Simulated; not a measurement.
The cell is TlF in the h-MgO-type structure; cell and atoms were relaxed with r2SCAN. The symmetry is P6_3/mmc (No. 194, hexagonal); a = 4.615 Å, c = 5.582 Å in the conventional setting, 25.74 Å³ an atom. Tl has 5 F at 2.66–2.79 Å; F has 5 Tl at 2.66–2.79 Å.

4 runs of the program on this cell differ in the functional (and in the settings that go with it). Levels are in eV from each run's valence top; v1 is the last filled band, c1 the first empty one.

Run A, mean stress +1.4 GPa (compression positive):
```
point     v4     v3     v2     v1    c1    c2
    Γ  -3.10  -2.98  -2.98  -1.71  5.44  7.64
    M  -3.31  -3.15  -1.21  -0.53  4.24  6.83
    K  -3.44  -3.28  -0.67  -0.67  4.57  6.77
    A  -3.08  -3.08  -1.40  -1.40  6.82  6.82
    L  -2.92  -2.92  -0.22  -0.22  3.99  3.99
    H  -2.84  -2.84   0.00   0.00  4.50  4.50
```

Run B, mean stress -2.6 GPa (compression positive):
```
point     v4     v3     v2     v1    c1    c2
    Γ  -2.38  -2.26  -2.26  -2.04  4.32  6.33
    M  -2.60  -2.44  -1.05  -0.55  3.16  5.60
    K  -2.75  -2.58  -0.59  -0.59  3.53  5.50
    A  -2.38  -2.38  -1.16  -1.16  5.53  5.53
    L  -2.22  -2.22  -0.22  -0.22  2.91  2.91
    H  -2.12  -2.12   0.00   0.00  3.34  3.34
```

Run C, mean stress 0.0 GPa (compression positive):
```
point     v4     v3     v2     v1    c1    c2
    Γ  -2.51  -2.41  -2.41  -1.90  4.73  6.89
    M  -2.72  -2.58  -1.07  -0.53  3.51  6.09
    K  -2.85  -2.70  -0.60  -0.60  3.83  6.05
    A  -2.51  -2.51  -1.21  -1.21  6.05  6.05
    L  -2.36  -2.36  -0.21  -0.21  3.33  3.33
    H  -2.27  -2.27   0.00   0.00  3.87  3.87
```

Run D, mean stress +1.2 GPa (compression positive):
```
point     v4     v3     v2     v1    c1    c2
    Γ  -3.27  -3.14  -3.14  -1.69  6.41  8.66
    M  -3.48  -3.32  -1.27  -0.54  5.20  7.84
    K  -3.61  -3.45  -0.70  -0.70  5.53  7.77
    A  -3.25  -3.25  -1.46  -1.46  7.83  7.83
    L  -3.08  -3.08  -0.22  -0.22  4.94  4.94
    H  -3.00  -3.00   0.00   0.00  5.45  5.45
```

Task: Match the runs to LDA, r2SCAN, HSE06, DDH-PBE0.

Result: A is HSE06, B is LDA, C is r2SCAN, D is DDH-PBE0. In order of the gap: LDA 2.79, r2SCAN 3.20, HSE06 3.86, DDH-PBE0 4.80 eV. The stress vanishes for r2SCAN, which relaxed the cell.

(Calculated; spin-unpolarised; the phase may be known or hypothetical.)

Spin-orbit coupling is left out; in compounds of Pb, Bi, Tl or Hg it can lower a gap by up to about 1 eV, split its edges or invert the bands.

The stress of a hybrid is loosely converged in these runs.

The meshes of the hybrids are coarse, so their gaps aren't converged to the digits shown.

Cost: 8 timed runs behind this (inputs of 4 atoms) took 2.5 s to 3.9 min of wall time each (median 37 s), on 2 threads (processor not recorded). For example: LDA single point, 2.5 s; PBE band structure, 4.5 s; r2SCAN single point, 7.8 s; r2SCAN relaxation, 21 s; PBE relaxation, 95 s; HSE06 single point, 3.5 min. Each time covers all that its run computed. The program was a development build.
